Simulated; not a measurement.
## Phonons of LaN in the zincblende structure

Method: PBEsol, scalar-relativistic; no spin polarisation; PAW, 420 eV, Gaussian smearing of 0.05 eV. The datasets are the program's generated set soft_2.

```
CELL_PARAMETERS angstrom
0.00000 2.77365 2.77365
2.77365 0.00000 2.77365
2.77365 2.77365 0.00000
ATOMIC_POSITIONS crystal
La 0.00000 0.00000 0.00000
N 0.25000 0.25000 0.25000
```

The start was a prototype's sites filled with these elements. The Crystallography Open Database lists the compound in space group Fm-3m (rock salt), so this is a trial structure.

Force constants come from finite displacements in a 3×3×3 supercell (the unit cell's 9×9×9 k-mesh, folded to it); the long-range dipole term is included. Points in reciprocal vectors of this cell: Γ = (0.000, 0.000, 0.000), X = (-0.500, -0.500, 0.000), U = (-0.375, -0.375, 0.250), K = (-0.375, 0.000, 0.375), L = (0.000, 0.000, 0.500), W = (-0.500, -0.250, 0.250).

Frequencies at the named points (cm⁻¹, imaginary ones negative):
```tsv
point	ω (cm⁻¹)
Γ	0 0 0 343 343 513
X	125 125 182 280 280 527
U	104 151 168 298 327 503
K	104 151 168 298 327 503
L	74 74 187 325 325 500
W	128 144 164 288 346 497
```

Task: Is the structure dynamically stable along this path, and where does the spectrum end?

Result: Not settled: a branch is imaginary, down to 24i cm⁻¹ between K and Γ, but only at interpolated points; at the wave vectors that fit the supercell all modes are real. The highest frequency is 527 cm⁻¹, at X. Points that don't fit the supercell are interpolated.

Cost: 4.3 min on 4 threads of Intel(R) Xeon(R) Processor @ 2.70GHz (shared host), peak memory 6.2 GiB.

 Scalar-relativistic only: spin–orbit splittings of the heavy atoms' levels are missing.
